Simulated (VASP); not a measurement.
# BaTiO₃: convergence, change of the density on joining parts

BaTiO₃, Pm-3m (no. 221), 5 atoms in the cell. PBE, change of the density when parts are joined; PAW potentials Ba_sv, Ti_sv, O (PBE set). VASP 6.6.1.

Wanted: electrons moved within 0.01 per cell; change half way within 0.002 e/Å³.

Parts: the Ba atoms and the rest.

The series start from Cutoff ENCUT (eV): 500; k mesh: 5 × 5 × 5; PREC: Accurate. Each series keeps the choices made before it, and each single choice may use up half of a tolerance. Times cover all steps of a run.

## Cutoff ENCUT (eV)

| Cutoff ENCUT (eV) | Electrons moved (per cell) | Change half way, largest deviation (e/Å³) |
|---|---|---|
| 300 | 0.623 | 0.0011 |
| 400 | 0.624 | 0.0001 |
| 500 | 0.623 | 0.0001 |
| 700 (reference) | 0.623 | 0.0000 |

Chosen: 400, the loosest value from which every tighter one stays within half of the tolerance.

## k mesh

| k mesh | Electrons moved (per cell) | Change half way, largest deviation (e/Å³) | Time (s) |
|---|---|---|---|
| 3 × 3 × 3 | 0.637 | 0.0010 | 15 |
| 4 × 4 × 4 | 0.629 | 0.0020 | 18 |
| 5 × 5 × 5 | 0.624 | 0.0005 | 18 |
| 7 × 7 × 7 | 0.629 | 0.0003 | 24 |
| 10 × 10 × 10 (reference) | 0.630 | 0.0000 | 43 |

Chosen: 7 × 7 × 7.

## PREC

| PREC | Electrons moved (per cell) | Change half way, largest deviation (e/Å³) | Time (s) |
|---|---|---|---|
| Accurate | 0.629 | 0.0000 | 24 |
| Normal | 0.629 | 0.0003 | 15 |
| Single | 0.629 | 0.0000 | 21 |

Chosen: Normal, the fastest of those that stay within half of the tolerance.

## All choices together

| Input | Electrons moved (per cell) | Change half way, largest deviation (e/Å³) |
|---|---|---|
| program defaults but ENCUT = 400, k points 0.5 per Å apart (naive) | 0.624 | 0.0010 |
| chosen settings | 0.629 | 0.0005 |
| reference settings throughout | 0.629 | 0.0000 |

The tolerance is met.

Values of the reference run: Change half way: -0.02835, -0.00229, -0.01426 e/Å³.

## The input

INCAR.step1:
```
SYSTEM = BaTiO3
ALGO = Normal
EDIFF = 1E-6
ENCUT = 400
GGA = PE
ISMEAR = 0
KPAR = 4
LASPH = .TRUE.
LCHARG = .TRUE.
LMAXMIX = 4
LREAL = .FALSE.
LWAVE = .FALSE.
NBANDS = 28
NELM = 120
PREC = Normal
SIGMA = 0.02
```

INCAR.step2, as INCAR.step1 but for:
```
- NBANDS = 28
- SIGMA = 0.02
+ SIGMA = 0.05
```

KPOINTS:
```
Automatic mesh
0
Gamma
  7 7 7
  0 0 0
```

POSCAR.step1:
```
BaTiO3
1.0
    4.0060000000      0.0000000000      0.0000000000
    0.0000000000      4.0060000000      0.0000000000
    0.0000000000      0.0000000000      4.0060000000
Ba Ti O
1 1 3
Direct
    0.5000000000      0.5000000000      0.5000000000
    0.0000000000      0.0000000000      0.0000000000
    0.0000000000      0.0000000000      0.5000000000
    0.0000000000      0.5000000000      0.0000000000
    0.5000000000      0.0000000000      0.0000000000
```

POSCAR.step2:
```
Ba
1.0
    4.0060000000      0.0000000000      0.0000000000
    0.0000000000      4.0060000000      0.0000000000
    0.0000000000      0.0000000000      4.0060000000
Ba
1
Direct
    0.5000000000      0.5000000000      0.5000000000
```

POSCAR.step3:
```
TiO3
1.0
    4.0060000000      0.0000000000      0.0000000000
    0.0000000000      4.0060000000      0.0000000000
    0.0000000000      0.0000000000      4.0060000000
Ti O
1 3
Direct
    0.0000000000      0.0000000000      0.0000000000
    0.0000000000      0.0000000000      0.5000000000
    0.0000000000      0.5000000000      0.0000000000
    0.5000000000      0.0000000000      0.0000000000
```

Commands (each step's output is kept before the next begins):
```
cat potpaw_PBE.64/Ba_sv/POTCAR potpaw_PBE.64/Ti_sv/POTCAR potpaw_PBE.64/O/POTCAR > POTCAR
cp INCAR.step1 INCAR
cp POSCAR.step1 POSCAR
mpirun -np 4 vasp_std > vasp.out
cat potpaw_PBE.64/Ba_sv/POTCAR > POTCAR
rm WAVECAR CHGCAR CHG
cp INCAR.step2 INCAR
cp POSCAR.step2 POSCAR
mpirun -np 4 vasp_std > vasp.out
cat potpaw_PBE.64/Ti_sv/POTCAR potpaw_PBE.64/O/POTCAR > POTCAR
rm WAVECAR CHGCAR CHG
cp POSCAR.step3 POSCAR
mpirun -np 4 vasp_std > vasp.out
```

The naive input happens to agree within the tolerance here, in 9.8 s.

Limits: the parts are computed at the places that they have in the crystal, without relaxing.

The chosen input took VASP 6.6.1 15 s on 4 cores (AMD EPYC 7R13 (Zen 3)), a shared host.

## An input that fails: ENCUT = 300 for the parts alone (steps 2 and 3), whose density grids then differ from the whole's

It ends without the result that was asked for.

Changes against the starting input:
```
(steps 2 and 3)
- ENCUT = 500
+ ENCUT = 300
```
